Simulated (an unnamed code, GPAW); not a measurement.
# Geometry or basis: what sets the conductance of benzene-1,4-diamine between two Au chains, part 2 of 4

Wanted: T(E) of benzene-1,4-diamine between two Au chains at a relaxed geometry in two programs, beside the unrelaxed structure.

GPAW 26.7.0 and the unnamed code; unnamed-code plane waves; relaxation of the junction with the lead ends held; PAW set soft_1 (the session's first sound run).

So far. Step 2 (Relaxing the atoms): The relaxation lowered the energy of the cell by 2.25 eV.

### 3. Plane waves, PBE

A plane-wave run comes first: its basis does not favour the atoms, so it serves as the reference for the orbital bases.

This step: unnamed-code plane waves; Landauer transmission by layers, zero bias; PAW set soft_1 (unnamed code).

The input, input.yaml:

```yaml
crystal:
  lattice:
    - [10.7977112678, 0.0, 0.0]
    - [0.0, 10.076545488, 0.0]
    - [0.0, 0.0, 36.7308764916]
  atoms:
    - { symbol: Au, position: [0.5, 0.5, 0.0353925668] }
    - { symbol: Au, position: [0.5, 0.5, 0.1061777004] }
    - { symbol: Au, position: [0.5, 0.5, 0.176962834] }
    - { symbol: Au, position: [0.5, 0.5, 0.2477479676] }
    - { symbol: Au, position: [0.4844939574, 0.608159938, 0.3124133054] }
    - { symbol: Au, position: [0.4947516099, 0.5025496197, 0.3752149592] }
    - { symbol: H, position: [0.4337629372, 0.3266710542, 0.4240941699] }
    - { symbol: H, position: [0.5858342717, 0.3409663962, 0.4239570188] }
    - { symbol: "N", position: [0.5050607949, 0.3920136638, 0.4279729348] }
    - { symbol: C, position: [0.5009723012, 0.4465365224, 0.4642251866] }
    - { symbol: H, position: [0.6994237817, 0.4708591576, 0.4685039689] }
    - { symbol: H, position: [0.3014580756, 0.4368376717, 0.4684935042] }
    - { symbol: C, position: [0.6103349785, 0.4820938215, 0.482184676] }
    - { symbol: C, position: [0.3877306881, 0.4630845277, 0.4821832484] }
    - { symbol: C, position: [0.6066060911, 0.5321132418, 0.5175600824] }
    - { symbol: C, position: [0.3840014482, 0.5130795107, 0.5175625578] }
    - { symbol: H, position: [0.692877558, 0.5584229322, 0.5312374843] }
    - { symbol: H, position: [0.2949258035, 0.5243135205, 0.5312482515] }
    - { symbol: C, position: [0.4933662159, 0.5486867125, 0.5355204202] }
    - { symbol: "N", position: [0.4892878679, 0.6033756862, 0.5717478625] }
    - { symbol: H, position: [0.5614729894, 0.6674279695, 0.5757614839] }
    - { symbol: H, position: [0.4092677325, 0.6558058573, 0.5756178297] }
    - { symbol: Au, position: [0.4958229376, 0.4935352824, 0.6247493337] }
    - { symbol: Au, position: [0.5019504703, 0.3892064509, 0.6877636029] }
    - { symbol: Au, position: [0.5, 0.5, 0.7522520324] }
    - { symbol: Au, position: [0.5, 0.5, 0.823037166] }
    - { symbol: Au, position: [0.5, 0.5, 0.8938222996] }
    - { symbol: Au, position: [0.5, 0.5, 0.9646074332] }
kpoints:
  mp_grid: { grid: [1, 1, 2] }
hamiltonian:
  xc: pbe
  pseudopotentials: { kind: paw, paw: { folder: soft_1 } }
scf:
  occupations: { method: fermi_dirac, width: 0.1 }
output:
  transmission:
    leads: [[0, 1]]
    e_range: [-2, 2]
    de: 0.025
    kmesh: [1, 1]
    reduced_basis: true
  write_potential: true
  write_density: true
  volumetric_format: npy
  elf: true
```

Command:

```sh
dft run input.yaml --threads 4 --pin off --max-ram 8192MiB --backend cpu --events-out ev --progress --plain --runs-dir out
```

Numbers of over 12 decimals in the logs are rounded to 6 here.

The log of the run:

```text
[...]
Crystal: 28 atoms, lattice volume = 3996.453 Å³
Basis set: ecut = 420 eV, 78115 PW (Γ)
Bands: 163, of which v1, the nominal top of the filled ones, is band 135 counted from 1 (134 counted from 0)
Symmetry: 1 space group operations
[...]
k-points: 2
[...]
SCF iter   1: F=—  HF=-160210.390002 eV  |F-HF|=—  |Δ(HF+E_count)|=         —  Δρ=2.78e-2  dr2=4.01e1  ethr=3.10e-3  ⟨swp⟩=7.0  Hψ=1383  notcnv=0  defer=14
[...]
SCF iter  13: F=-160200.199126 eV  HF=-160200.199126 eV  |F-HF|=2.92e-8  |Δ(HF+E_count)|=   3.43e-7  Δρ=6.65e-7  dr2=4.46e-8  ethr=3.70e-11  ⟨swp⟩=17.5  Hψ=1696  notcnv=0
SCF 1 converged in 13 iterations: F = -160200.199126 eV  dr2 = 4.46e-8
[...]
transmission: 46 of 276 steps passed
transmission: 92 of 276 steps passed
[...]
transmission: 276 of 276 steps passed
WARN: The output density's exchange-correlation potential varies sharply where the density is thin. Do not read a vacuum level from v_tot or v_xc, or from such a field of the output density. On a cell that repeats whose density bears no net charge and no dipole along the vacuum's axis use v_es (v_loc + v_h of the components); under efield.dipole_correction with no amplitude use v_es + v_field, which holds any externa [...]
SCF converged after 13 iterations
Free energy (F): -160200.199126 eV
[...]
Internal energy: -160199.846426 eV  (E = F + TS)
E sigma→0 (E₀):  -160200.022776 eV
Entropy (-TS):   -0.352699 eV (-12.596 meV/atom)
Fermi energy:    -3.888983 eV
[...]
--- Band table (eV) ---
  k-point 0: bands = [... 131 lower, -4.3095, -4.1642, -4.1136, -4.0991, -3.7919, -3.0862, -2.1980, -1.9449, ... 24 higher]
  k-point 1: bands = [... 131 lower, -4.2899, -4.1587, -4.1152, -4.0991, -3.8256, -3.0249, -2.3445, -1.9449, ... 24 higher]
--- Transmission ---
  basis      : 953 plane waves across, 46 finite elements along
  points     : 1, standing for a mesh of 1 x 1
  filling    : by the input's occupations and mesh, since the crystals that have channels conduct as metals do. If one of these is a semiconductor, that mesh has misplaced its level
  energies   : 161 from -2.000000 to 2.000000 eV about the Fermi level, 0.025000 eV apart; the leads are filled to 0.000000 eV, and channels, transmission and decay are at 0.000000 eV
  crystal 0  : Au1, at the sites [0, 1], period 2.6000 Å, over 20.80 Å; its Hamiltonian steps by up to 40.1 meV: too much for a lead, lay more layers or, if its atoms are ordered, name the step of that order
    offset         : up to 0.0000 Å between an atom of the period and one for which it stands
    filled         : 104.7 meV over the level at which it is neutral
    channels       : 1.000000e0 a spin
    conductance    : 7.2812e13 S/m² at 300 K; may be off by some 0.0 % by where its bands' edges are placed, 75.3 % from the distance to neutral
  junction   : crystal 0 to crystal 0, 0.70 to 34.83 Å
    transmission   : 8.157152e-3 a spin
    error estimate : 3.382831e-7 a spin from the reduction of the transverse basis, at the most 4.045628e-3 at -1.575000 eV
    conductance    : 5.8705e11 S/m² at 300 K (5.8778e11 on every other energy)
    error estimate : 0.1 % from the energy spacing and 0.0 % from band edges of the leads and from resonances (wavevectors taken as independent; lower de), 0.0 % from the reduction of the transverse basis, 9.6 % from the steps of its leads' Hamiltonians or their offsets (lay more layers), 24.6 % from the distance to neutral
    resistance     : 1.6897e0 Ω µm² beyond half of each lead's own
```

It took 5.9 min on 4 threads of Arm Neoverse V1, shared host; peak memory 6 GiB; 12 min of CPU time.

In the SCF lines HF is the Harris–Foulkes energy and dr2 the Hartree energy of the density residual, in eV; the loop may stop once dr2 is under the threshold and the program's other checks hold. Hψ counts applications of the Hamiltonian.

Numbers from this step:

- lead level: 0 eV from the Fermi level
- transmission at the Fermi level (one spin): 0.008157
- open channels of the lead at the Fermi level (one spin): 1
- step of the potential along the lead: 40.1 meV
- offset of the lead: 0 Å
- filling of the lead less its bulk value, in size: 104.7 meV
- conductance: 0.008244 G₀

One spin. Transmission, zone mean against energy, zero at the Fermi level:

```tsv
energy (eV)	transmission, zone mean
-2.000	0.445
-1.900	0.467
-1.800	0.614
-1.725	0.994
-1.700	0.916
-1.600	0.00306
-1.575	0.224
-1.500	0.640
-1.475	0.985
-1.400	0.118
-1.300	0.0323
-1.200	0.323
-1.150	0.874
-1.100	0.112
-1.000	0.0244
-0.900	0.0152
-0.800	0.0114
-0.700	0.0102
-0.600	0.00972
-0.500	0.00959
-0.400	0.00993
-0.300	0.0116
-0.200	0.0147
-0.100	0.00942
0.000	0.00816
0.100	0.00754
0.200	0.00733
0.300	0.00740
0.400	0.00774
0.500	0.00834
0.600	0.00925
0.700	0.0105
0.800	0.0123
0.900	0.0148
1.000	0.0183
1.100	0.0232
1.200	0.0301
1.300	0.0403
1.400	0.0552
1.500	0.0772
1.600	0.110
1.700	0.157
1.800	0.223
1.900	0.308
2.000	0.408
```

One spin. Open channels, zone mean against energy, zero at the Fermi level:

```tsv
energy (eV)	open channels, zone mean
-2.000	3
-1.900	3
-1.800	3
-1.700	3
-1.600	3
-1.500	3
-1.400	5
-1.300	5
-1.200	5
-1.100	6
-1.000	6
-0.900	4
-0.800	4
-0.700	4
-0.600	4
-0.500	4
-0.400	4
-0.300	4
-0.200	3
-0.100	1
0.000	1
0.100	1
0.200	1
0.300	1
0.400	1
0.500	1
0.600	1
0.700	1
0.800	1
0.900	1
1.000	1
1.100	1
1.200	1
1.300	1
1.400	1
1.500	1
1.600	1
1.700	1
1.800	1
1.900	1
2.000	1
```

Crystal 0, spin -, k parallel (0, 0); distinct values, listed up to 1.5 1/Å. Im kz of the slowest decaying states against energy, zero at the Fermi level:

```tsv
energy (eV)	decay 1 (Å⁻¹)	decay 2 (Å⁻¹)	decay 3 (Å⁻¹)	decay 4 (Å⁻¹)
-2.000	0.618	0.704	0.705	1.43
-1.800	0.547	0.576	0.576	1.41
-1.600	0.379	0.379	0.462	1.39
-1.400	0.354	1.37	1.38	1.40
-1.200	0.188	1.35	1.36	1.38
-1.000	1.33	1.34	1.36	1.45
-0.800	0.354	0.354	1.32	1.32
-0.600	0.533	0.533	1.30	1.31
-0.400	0.645	1.28	1.29	1.30
-0.200	0.111	0.727	1.26	1.27
0.000	0.123	0.124	0.256	0.791
0.200	0.197	0.198	0.344	0.844
0.400	0.244	0.245	0.411	0.888
0.600	0.279	0.279	0.466	0.926
0.800	0.305	0.306	0.512	0.959
1.000	0.326	0.326	0.551	0.988
1.200	0.342	0.342	0.585	1.01
1.400	0.353	0.353	0.614	1.04
1.600	0.361	0.361	0.640	1.06
1.800	0.366	0.366	0.663	1.05
2.000	0.367	0.368	0.684	1.02
```

Crystal 0, spin -, k parallel (0, 0). The Re kz of states that move upwards by energy, zero at the Fermi level:

```tsv
energy (eV)	channel 1 (Å⁻¹)	channel 2 (Å⁻¹)	channel 3 (Å⁻¹)	channel 4 (Å⁻¹)	channel 5 (Å⁻¹)	channel 6 (Å⁻¹)
-2.0000	-0.692	-0.692	0.643	-	-	-
-1.7500	-0.613	-0.612	0.678	-	-	-
-1.5000	-0.539	-0.538	0.716	-	-	-
-1.2500	-0.468	-0.467	0.541	0.541	0.757	-
-1.0000	-0.397	-0.396	0.237	0.806	0.932	0.932
-0.7500	-0.323	-0.322	0.413	0.868	-	-
-0.5000	-0.242	-0.241	0.528	0.959	-	-
-0.2500	-0.138	-0.137	0.613	1.19	-	-
0.0000	0.677	-	-	-	-	-
0.2500	0.726	-	-	-	-	-
0.5000	0.766	-	-	-	-	-
0.7500	0.800	-	-	-	-	-
1.0000	0.830	-	-	-	-	-
1.2500	0.858	-	-	-	-	-
1.5000	0.884	-	-	-	-	-
1.7500	0.909	-	-	-	-	-
2.0000	0.932	-	-	-	-	-
```

The electrostatic potential energy of an electron (with the applied field's), less the Fermi level, planar mean oscillates, so the rows of the table below give means over windows of 2 Å about each position, cut where the curve ends. Its first 14 maxima inside the range that stand out by 2 % of the span (Å: eV): 2.6: 6.04, 5.1: 5.95, 7.8: 5.80, 10.3: 5.28, 12.5: 4.80, 14.8: 3.88, 16.3: 3.30, 18.4: 3.04, 20.4: 3.30, 21.9: 3.89, 24.2: 4.81, 26.4: 5.28, 28.9: 5.80, 31.6: 5.95. Its first 14 minima: 1.3: 4.88, 4.0: 4.83, 6.5: 4.75, 9.1: 4.43, 11.6: 4.01, 14.0: 3.29, 15.7: 2.77, 17.5: 1.85, 19.2: 1.85, 21.0: 2.76, 22.8: 3.30, 25.1: 4.01, 27.6: 4.43, 30.3: 4.75.

Electrostatic potential energy of an electron (with the applied field's), less the Fermi level, planar mean against z; means over each step:

z (Å), electrostatic potential energy of an electron (with the applied field's), less the Fermi level, planar mean (eV) and a bar from the least value:
```
        0       5.63 ##############################
        2       5.49 #############################
        4       5.26 ###########################
        6       5.29 ###########################
        8       5.33 ###########################
       10       4.85 #######################
       12       4.38 ###################
       14       3.65 ############
       16       3.07 #######
       18       2.35 
       20       2.64 ###
       22       3.44 ##########
       24       4.27 ##################
       26       4.69 #####################
       28       4.97 ########################
       30       5.17 ##########################
       32       5.46 ############################
       34       5.61 ##############################
       36       5.28 ###########################
```

The valence density, planar mean oscillates, so the rows of the table below give means over windows of 2 Å about each position, cut where the curve ends. Its first 14 maxima inside the range that stand out by 2 % of the span (Å: e/Å³): 1.3: 0.158, 4.0: 0.157, 6.5: 0.158, 9.1: 0.159, 11.5: 0.160, 13.8: 0.159, 15.6: 0.0619, 17.3: 0.0934, 19.4: 0.0932, 21.0: 0.0615, 22.9: 0.159, 25.3: 0.160, 27.6: 0.159, 30.3: 0.158. Its first 14 minima: 2.6: 0.0114, 5.1: 0.0113, 7.8: 0.0117, 10.3: 0.0147, 12.6: 0.0179, 14.8: 0.0192, 16.5: 0.0298, 18.4: 0.0549, 20.3: 0.0297, 21.9: 0.0189, 24.1: 0.0177, 26.4: 0.0148, 28.9: 0.0117, 31.6: 0.0113.

Valence density, planar mean against z; means over each step:

```tsv
z (Å)	valence density, planar mean (e/Å³)
0	0.0442
2	0.0682
4	0.0832
6	0.0766
8	0.0483
10	0.0642
12	0.0792
14	0.0843
16	0.0435
18	0.0712
20	0.0577
22	0.0650
24	0.0646
26	0.0704
28	0.0805
30	0.0826
32	0.0609
34	0.0460
36	0.0902
```

ELF in the cb plane at fractional x = 0.489, with atoms of Au and N and C within 0.2 Å of it. It is the smooth field of the valence electrons, not physical close to the nuclei.

Ten even steps from '0' (0.00) to '9' (0.86), each cell a mean:
```
00000000000000000000000000000000000000000000
00000000000000000000000000000000000000000000
00000000000000000000000000000000000000000000
00000000000000000000000000000000000000000000
10000000000000000000000000000000000000000000
21000000000000000000000111000000000000000000
21111111000000000001002443100011100000001111
32222222100000000023224787410122210000011222
43233333200000000147657756621333210000012333
43334443200022100157569726832444321111123454
43356653200156410146229989724655322222123566
33468753233467741036556676336876433333224687
23467642688753562015775211246775334454324577
22455524987972573002453001245554334665433455
12344325853886774000110001234433335786422344
01233113788754553000000000233322234665311233
01121002588521221000000000112111123454210111
00110000344200000000000000000000122343210000
00000000011100000000000000000000012222100000
00000000000000000000000000000000001111000000
00000000000000000000000000000000000000000000
00000000000000000000000000000000000000000000
00000000000000000000000000000000000000000000
00000000000000000000000000000000000000000000
```
Columns run along c (16.0 Å, from fractional 0.34 to 0.77 of the cell), rows up along b (10.1 Å). Atoms in or near the plane, at fractional coordinates: Au at (0.38, 0.50), N at (0.43, 0.39), C at (0.46, 0.45), C at (0.54, 0.55), N at (0.57, 0.60), Au at (0.62, 0.49), Au at (0.69, 0.39), Au at (0.75, 0.50).

Valence density in the cb plane at fractional x = 0.489, with atoms of Au and N and C within 0.2 Å of it. It is the smooth field of the valence electrons, not physical close to the nuclei.

Ten steps, logarithmic in the rise over the least value, from '0' (0 e/Å³) to '9' (13 e/Å³), each cell a mean:
```
00000000000000000000000000000000000000000000
00000000000000000000000000000000000000000000
00000000000000000000000000000000000000000000
00000000000000000000000000000000000000000000
00000000000000000000000000000000000000000000
00000000110000000000000000000000000000000000
00000012332100000000000000000000011110000000
00000136765210000000000000000001134431000000
11111258997421221100000000001223356652111100
34543368997433554210000000012345567763344321
68874347886346887421001121112455556643578742
79986323443348998521122443212455433333799963
79985211111247998533444555321233211113799863
46763100000125665346665555311111100012577643
23321000000012332246765443210000000001233323
01100000000000111135653221100000000000011112
00000000000000000013331000000000000000000001
00000000000000000001110000000000000000000000
00000000000000000000000000000000000000000000
00000000000000000000000000000000000000000000
00000000000000000000000000000000000000000000
00000000000000000000000000000000000000000000
00000000000000000000000000000000000000000000
00000000000000000000000000000000000000000000
```
Columns run along c (16.0 Å, from fractional 0.23 to 0.66 of the cell), rows up along b (10.1 Å). Atoms in or near the plane, at fractional coordinates: Au at (0.25, 0.50), Au at (0.31, 0.61), Au at (0.38, 0.50), N at (0.43, 0.39), C at (0.46, 0.45), C at (0.54, 0.55), N at (0.57, 0.60), Au at (0.62, 0.49).

Electrostatic potential energy in the cb plane at fractional x = 0.489, with atoms of Au and N and C within 0.2 Å of it. With pseudopotentials it is smooth inside the atoms' cores, unlike the true potential.

Values in eV, 13 rows by 16 columns, each cell a mean:
```
  2   2   2   2   1   1   1   1   0   0   0   0   0   0   0   0
  2   2   2   2   1   1   1   1   1   0   0   0   0   0   0   0
  2   2   2   1   1   1   1   1   1   0   0   0   0  -1  -1  -1
  2   2   2   1  -7  -6   1   1   1   1   0   0   0  -2  -4  -2
  0   1  -1  -2 -37 -36  -2  -2   0   0   0   0  -3 -10 -34  -7
-24  -6 -32 -14 -35 -35 -17 -33  -5   0  -2  -2 -19 -39 -36 -14
-40 -15 -48 -23  -5  -5 -27 -48 -12  -7 -31  -9 -12 -21  -3 -20
-15  -3 -21  -7   1   1  -8 -21 -17 -37 -37  -9  -1  -1   0  -6
  1   2   1   1   2   2   1  -1 -10 -23  -5  -1   0   0   1   0
  2   2   2   2   2   1   1   0  -2  -3  -1   0   0   0   1   1
  2   2   2   2   2   1   1   0  -1  -1  -1   0   0   0   1   1
  2   2   2   2   1   1   1   0   0   0   0   0   0   0   0   1
  2   2   2   2   1   1   1   1   0   0   0   0   0   0   0   0
```
Columns run along c (16.0 Å, from fractional 0.18 to 0.62 of the cell; values clipped at the 3rd and 97th percentile), rows up along b (10.1 Å). Atoms in or near the plane, at fractional coordinates: Au at (0.25, 0.50), Au at (0.31, 0.61), Au at (0.38, 0.50), N at (0.43, 0.39), C at (0.46, 0.45), C at (0.54, 0.55), N at (0.57, 0.60).

The largest of the program's own error estimates on the conductance is 25 %. T at the Fermi level is 0.00816; the potential still steps by 40.1 meV from one lead period to the next, more than the program accepts for a lead, so the cell is too short for a firm reference, and the program's own error estimates apply.

(Part 2 of 4 ends here.)

[Logs are printed without paths, hosts, clocks, repeated set-up lines and the standing remarks that a program may print on its own settings, such as how far it seeks lower states.]

[Hosts, paths, dates, database ids (printed as entryN), source tags and the programs' standing remarks are cut or masked in the printed files.]
